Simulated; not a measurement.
# BaO (WC-type structure)

Method: PBE, scalar-relativistic; no spin polarisation; PAW, 420 eV, 10×10×10 k-mesh, Gaussian smearing of 0.05 eV. The datasets are the program's generated set soft_2.

```
Ba O
1.0
     3.75890    0.00000    0.00000
    -1.87945    3.25531    0.00000
     0.00000    0.00000    3.41571
Ba O
1 1
Direct
  0.00000 0.00000 0.00000
  0.66667 0.33333 0.50000
```

This is a trial structure: the heavier alkaline earths' oxides and chalcogenides take the rock-salt structure.

Path: Γ–M–K–Γ–A–L–H–A | L–M | H–K, with Γ = (0.000, 0.000, 0.000), M = (0.500, 0.000, 0.000), K = (0.333, 0.333, 0.000), A = (0.000, 0.000, 0.500), L = (0.500, 0.000, 0.500), H = (0.333, 0.333, 0.500) in reciprocal vectors of the calculation's cell.

Task: Is it a metal or an insulator, and if it has a gap, where are the band edges on this path?

Result: An insulator with a gap of 2.18 eV on the path, the valence band topping at H and the conduction band bottoming at Γ; the smallest direct gap is 2.23 eV.

Bands as a text map, energy in eV from the Fermi level (dashes), each leg drawn with the same width:
```
  3.71 |    *        ***           **   *******     **   ***          *  **
  3.43 |   *            ***          *   **          *  *   *          *   
  3.14 |  *           *    *   *  *   ***             **     *          ***
  2.86 |             * *         *                                         
  2.57 |**          *   *   ***                               *            
  2.29 |           *     *      *                              *           
  2.00 |    *     *       *                                                
  1.71 |   * *   *         *   *                                *          
  1.43 |  *   ***                                                **        
  1.14 |**                  ***                                            
  0.86 |                                                                   
  0.57 |                                                                   
  0.29 |                                                                   
  0.00 |-------------------------------------------------------------------
 -0.29 |                                                                   
 -0.57 |                                                                   
 -0.86 |                                                                   
 -1.14 |***                 ***                 ****               ***     
 -1.43 |   * ********  ** **                  **    *         * ***   *    
 -1.71 |   ***       **  ***   *             *       **     ** **      * **
 -2.00 |***   ***********   *****************  *****   *****  *  **********
 -2.29 |  **          *    *           ********     ** *  * **         * **
 -2.57 |    ********** ****      *     ** ***         *   ***    **        
 -2.86 |                          ** **      *       * **    ****     *    
 -3.14 |                            *         **    *    *           *     
 -3.43 |                                        ****               **      
 -3.71 |                                                                   
 -4.00 |                                                                   
        Γ      M      K      Γ      A      L      H      AL       MH      K
```

Formal charges Ba²⁺, O²⁻ balance and leave closed shells on every ion, so a band insulator is expected, and the gap is 2.18 eV.

Kohn–Sham gaps of semilocal functionals lie under measured ones, often by a third or more. These numbers lack spin–orbit coupling.

Cost: the PBE single point behind this (2 atoms in its input) took 13 s of wall time on 2 threads of Arm Neoverse V2, with a peak memory of 0.37 GiB. Launch command: `dft run input.yaml --threads 2 --pin off --max-ram 2662MiB --backend cpu --events-out ev --progress --plain --runs-dir out`. The host was shared, so the time is rough. The program was a development build.
